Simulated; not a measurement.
All numbers below come from an electronic-structure code, DFT PBE, scalar-relativistic, plane waves, PAW. All cells share a 420 eV cutoff and Γ-centred k meshes spaced about 0.3 Å⁻¹ or finer (0.25 for metals, 2π included). No spin polarisation.

All energies are static (0 K, no zero-point motion).

Compare these two cells of Nb₂B₄Pt, each relaxed at this level.

1.

```
CELL_PARAMETERS angstrom
1.50775 0.87050 9.96706
-1.50775 0.87050 9.96706
0.00000 -1.74100 9.96706
ATOMIC_POSITIONS crystal
Nb 0.25660 0.25660 0.25660
Nb 0.74340 0.74340 0.74340
B 0.12585 0.12585 0.12585
B 0.87415 0.87415 0.87415
B 0.46876 0.46876 0.46876
B 0.53124 0.53124 0.53124
Pt 0.00000 0.00000 0.00000
```

2.

```
CELL_PARAMETERS angstrom
-2.41064 2.41064 3.33329
2.41064 -2.41064 3.33329
2.41064 2.41064 -3.33329
ATOMIC_POSITIONS crystal
Nb 0.75000 0.25000 0.50000
Nb 0.25000 0.75000 0.50000
B 0.31863 0.31863 0.63726
B 0.68137 0.68137 0.36274
B 0.31863 0.68137 0.00000
B 0.68137 0.31863 0.00000
Pt 0.00000 0.00000 0.00000
```

Task: Which is lower in energy, and by how much?

Result: Cell 2 is lower, by 137 meV/atom. Cell 1 has space group R-3m (No. 166), 11.2 Å³/atom and no gap on its mesh; cell 2 has space group I4/mmm (No. 139), 11.1 Å³/atom and no gap. Counting B atoms around Nb and Pt (those within 1.25 times the shortest such distance or 1.15 times the sum of covalent radii; a plus sign parts nearer from farther groups; the shortest distance is added where it is long for a bond), cell 1 has Nb 6, Pt 2+6 from 3.8 Å and cell 2 has Nb 8, Pt 4. Cell 1 holds B–B nets (shortest 1.76 Å); cell 2 holds B–B units of three or more atoms (shortest 1.75 Å). Both come from trial cells of a structure search, whose lowest cell (P-3m1, 10.9 Å³/atom) lies 34 meV/atom below the lower of the two.

Spin–orbit coupling, which can matter for Pt, is left out. Trial moments fell under 0.15 μB along the way in R-3m and I4/mmm; another start might hold them. With atoms moved at random, cell 2 came back. Cell 1 had no clear such test and can be a saddle point. Some candidate types were left out of the draw beforehand, so a known form may be missing.

Wall times with 7 atoms in the input, where recorded: PBE single point (2 runs), 19 to 20 s each; PBE cell relaxation (3 runs), 39 s to 3.2 min each. They ran on one thread of Arm Neoverse V1. Launch command: `dft run input.yaml --threads 1 --pin off --max-ram 2560MiB --backend cpu --events-out ev --progress --plain --runs-dir out`. Each time covers all that its run computed. The hosts were shared, and the program was a development build.
